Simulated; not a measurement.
**Relaxing nickel (simple cubic)**

Method: DFT, BLYP, plane waves (420 eV) with PAW, scalar-relativistic. The PAW files were generated under PBE, with cores re-solved for the functional.

k-point mesh 14×14×14, Fermi-Dirac smearing 0.05 eV, starting moments 0.80 μB. Cell and atoms relax.

Starting structure:

```
Ni
1.0
     2.27759    0.00000    0.00000
     0.00000    2.27759    0.00000
     0.00000    0.00000    2.27759
Ni
1
Direct
  0.00000 0.00000 0.00000
```

Task: The pressure at the start is 19.1 GPa. By how much does the volume change?

Result: From 11.81 to 13.28 Å³ per atom, 12.4 %. The final cell has a = 2.368 Å.

Task: How much energy does the relaxation gain?

Result: 77.8 meV per atom.

Path of the relaxation (the plane waves are chosen anew near the end, which can shift the energy a little):

| step | E − E(final) (meV/atom) | V (Å³/atom) | P (GPa) | max force (eV/Å) |
| --- | --- | --- | --- | --- |
| 0 | 77.78 | 11.815 | 19.10 | 0.000 |
| 1 | 23.08 | 12.445 | 9.30 | 0.000 |
| 2 | 1.78 | 13.108 | 1.48 | 0.000 |
| 3 | 1.15 | 13.257 | 0.00 | 0.000 |
| 4 | 0.02 | 13.257 | 0.22 | 0.000 |
| 5 | 0.01 | 13.279 | 0.01 | 0.000 |
| 6 | 0.00 | 13.279 | 0.01 | 0.000 |

Task: Which magnetic state does it end in?

Result: ferromagnetic, net 0.49 μB per atom; moments 0.51 μB.

The BLYP relaxation behind this took 16 s on 2 threads of Arm Neoverse V1. The host was shared, and the program was a development build.
